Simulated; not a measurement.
Lu2AsP (ordering on rocksalt): the band gap by level of theory

All numbers come from an electronic-structure code. No magnetic order and no zero-point or thermal motion; the cell was built from a prototype and may be hypothetical.

Structure: Lu2AsP as one 4-atom ordering (P4/mmm) on the rocksalt lattice, at its r2SCAN minimum. The symmetry is P4/mmm (No. 123, tetragonal); conventional cell a = 3.961 Å, c = 5.597 Å, 21.95 Å³ an atom. Around P lie 6 Lu at 2.80 Å; around Lu lie 2 P at 2.80 Å and 4 As at 2.80 Å; around As lie 6 Lu at 2.80 Å; around Lu lie 2 As at 2.80 Å and 4 P at 2.80 Å.

```cif
data_structure
_symmetry_space_group_name_H-M 'P 1'
_symmetry_Int_Tables_number 1
_cell_length_a 3.9608
_cell_length_b 3.9608
_cell_length_c 5.5975
_cell_angle_alpha 90.000
_cell_angle_beta 90.000
_cell_angle_gamma 90.000
_cell_volume 87.81
loop_
_atom_site_label
_atom_site_type_symbol
_atom_site_fract_x
_atom_site_fract_y
_atom_site_fract_z
_atom_site_occupancy
P1 P 0.00000 0.00000 0.00000 1
Lu1 Lu 0.00000 0.00000 0.50000 1
As1 As 0.50000 0.50000 0.50000 1
Lu2 Lu 0.50000 0.50000 0.00000 1
```

Relaxed lattice by functional, symmetry kept:
```json
{"functional": "PBE", "k mesh": "6×6×4", "a (Å)": "3.967", "c (Å)": "5.615", "volume (Å³/atom)": "22.09"}
{"functional": "r2SCAN", "k mesh": "6×6×4", "a (Å)": "3.961", "c (Å)": "5.597", "volume (Å³/atom)": "21.95"}
```

Band edges at fixed r2SCAN geometry:

| level | k mesh | gap (eV) | kind | edges | least direct gap (eV) | rough cost |
| --- | --- | --- | --- | --- | --- | --- |
| PBE | 6×6×6 | none (overlap 1.13) | – | – | – | 40 core-seconds |
| PBE+SOC | 6×6×6 | none (overlap 1.23) | – | – | – | 3 core-minutes |
| r2SCAN | 6×6×6 | none (overlap 0.84) | – | – | – | 60 core-seconds |

All runs use a smearing of 0.02 eV.
Wave cutoffs: 420 eV, 500 eV (r2SCAN).
Costs come from shared machines and give only the order; PBE's includes the band path. The runs had 2 threads of Arm Neoverse N1, with other jobs on the host.

With r2SCAN the bands overlap by 0.84 eV (counted from 1, band 35 peaks at Γ and band 36 bottoms out at M): no gap. With PBE+SOC the bands overlap by 1.23 eV (counted from 1, band 70 peaks at Γ and band 71 bottoms out at M): no gap.

No level opens a gap, but no hybrid is among them, and semilocal functionals can close a real gap.

Only the levels marked +SOC include spin-orbit coupling.

Overlapping bands make a metal at that level, for which these meshes are coarse; small forces, stresses and energy differences are uncertain.
